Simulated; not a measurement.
# Structure relaxation of Li3Y

These are results of DFT PBE, scalar-relativistic, plane waves, PAW, not measurements. Cutoff 420 eV, Γ-centred k mesh, Gaussian smearing, no spin polarisation in the final step.

The start puts Li3Y on the A15 structure type (Pm-3n, No. 223), with Y in place of Si, Li in place of Cr, at a guessed volume.

```xyz
8
Lattice="5.7498 0.0000 0.0000 0.0000 5.7498 0.0000 0.0000 0.0000 5.7498" Properties=species:S:1:pos:R:3 pbc="T T T"
Li    0.0000    2.8749    1.4374
Li    0.0000    2.8749    4.3123
Li    1.4374    0.0000    2.8749
Li    4.3123    0.0000    2.8749
Li    2.8749    4.3123    0.0000
Li    2.8749    1.4374    0.0000
Y     0.0000    0.0000    0.0000
Y     2.8749    2.8749    2.8749
```

Cell and atoms relax at zero pressure; the relaxation can't lower the symmetry of the start.

The zero of energy is the elements' standard structures at the same level; no fitted shifts are applied.

Q: What does it relax into?

A: It keeps Pm-3n (No. 223). The result has the A15 structure. Conventional cell: a = 5.612 Å. Li has 2 Li at 2.81 Å, 4 Y at 3.14 Å and 8 Li at 3.44 Å; around Y lie 12 Li at 3.14 Å.

```cif
data_structure
_symmetry_space_group_name_H-M 'Pm-3n'
_symmetry_Int_Tables_number 223
_cell_length_a 5.6124
_cell_length_b 5.6124
_cell_length_c 5.6124
_cell_angle_alpha 90.000
_cell_angle_beta 90.000
_cell_angle_gamma 90.000
_cell_volume 176.79
loop_
_atom_site_label
_atom_site_type_symbol
_atom_site_symmetry_multiplicity
_atom_site_Wyckoff_symbol
_atom_site_fract_x
_atom_site_fract_y
_atom_site_fract_z
_atom_site_occupancy
Li1 Li 6 c 0.00000 0.50000 0.25000 1
Y1 Y 2 a 0.00000 0.00000 0.00000 1
```

Q: What are its volume, energy, density and gap?

A: The volume per atom is 22.10 Å³ and the density is 2.06 g/cm³. The energy over the elements is 0.16 eV/atom and the gap on the 8×8×8 mesh is 0 eV (a metal).

The final run used a 8×8×8 mesh on its 8-atom cell and 0.10 eV smearing. The k mesh leaves about 4 meV/atom of noise in metals. A structure relaxed within its symmetry needn't be a true minimum. The steps took roughly 29 core-seconds in all.

Cost: 3 runs of about 0.48 core-minutes in all, on Intel Xeon 6975P-C (Granite Rapids) (shared hosts).